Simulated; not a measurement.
# YSb, relaxed from a wurtzite start to space group P6_3/mmc (read at 0.02 Å)

The computed numbers are results of PBEsol, scalar-relativistic (no spin polarisation) in a plane-wave PAW code at 420 eV, 8×8×4 k-mesh, Gaussian smearing of 0.05 eV; PAW files: the program's generated set soft_2.

```cif
data_structure
_symmetry_space_group_name_H-M 'P 1'
_symmetry_Int_Tables_number 1
_cell_length_a 5.2139
_cell_length_b 5.2139
_cell_length_c 6.0450
_cell_angle_alpha 90.000
_cell_angle_beta 90.000
_cell_angle_gamma 120.000
_cell_volume 142.32
loop_
_atom_site_label
_atom_site_type_symbol
_atom_site_fract_x
_atom_site_fract_y
_atom_site_fract_z
_atom_site_occupancy
Y1 Y 0.66667 0.33333 0.06260 1
Y2 Y 0.33333 0.66667 0.56260 1
Sb1 Sb 0.66667 0.33333 0.56260 1
Sb2 Sb 0.33333 0.66667 0.06260 1
```

The start was a prototype's sites filled with these elements. The Crystallography Open Database lists the compound in space group Fm-3m (rock salt), so this is a trial structure.

The cell above was scaled in volume, and shape and atoms were relaxed at each volume within its symmetry. Energies are counted from the cell above.

Cell and atoms are those of this level's equilibrium.

```tsv
V (Å³/atom)	ΔE (meV/atom)	P from the stress (GPa)
34.157	9.30	2.17
34.868	2.25	1.02
35.580	0.00	0.00
36.291	2.11	-0.92
37.003	8.13	-1.77
```

Problem. Do the energies and the pressures agree? Compare −ΔE/ΔV between neighbouring points (1 meV/Å³ = 0.1602 GPa) with the mean of their pressures.

Solution. 
```csv
interval (Å³/atom),−ΔE/ΔV (GPa),mean P (GPa)
34.16 to 34.87,1.6,1.6
34.87 to 35.58,0.5,0.5
35.58 to 36.29,-0.5,-0.5
36.29 to 37.00,-1.4,-1.3
```
They differ by 0.02 GPa at most.

Problem. What do the two routes give for V0, B0 and B0′?

Solution. A third-order Birch–Murnaghan fit of the energies: V0 = 35.58 Å³/atom, B0 = 49 GPa, B0′ = 4.0. A polynomial of P in ln V, with B = −dP/d ln V at P = 0: V0 = 35.58 Å³/atom, B0 = 48 GPa, B0′ = 4.2.

B0·V0 = 48.9 GPa × 35.58 Å³ = 10.85 eV/atom sets the scale: near the minimum ΔE ≈ ½ B0 V0 x², with x = V/V0 − 1, and a pressure of 0.5 GPa squeezes the volume by about 1 %. At the ends of the curve: x = −4.0 % predicts 8.7 meV/atom and the run gives 9.3; x = +4.0 % predicts 8.7 meV/atom and the run gives 8.1. The lopsidedness is anharmonic: atoms resist being pushed together more than being pulled apart.

Spin–orbit coupling, which matters for such heavy elements, is left out. The run is a metal.

Wall times with 4 atoms in the input, where recorded: PBEsol fixed-volume relaxation (4 runs), 8.3 to 14 s each; PBEsol single point, 23 s. They ran on 4 threads (processor not recorded). Launch command: `dft run input.yaml --threads 4 --pin off --max-ram 4096MiB --backend cpu --events-out ev --progress --plain --runs-dir out`. The times give a sense of scale, and aren't a controlled comparison. The program was a development build.
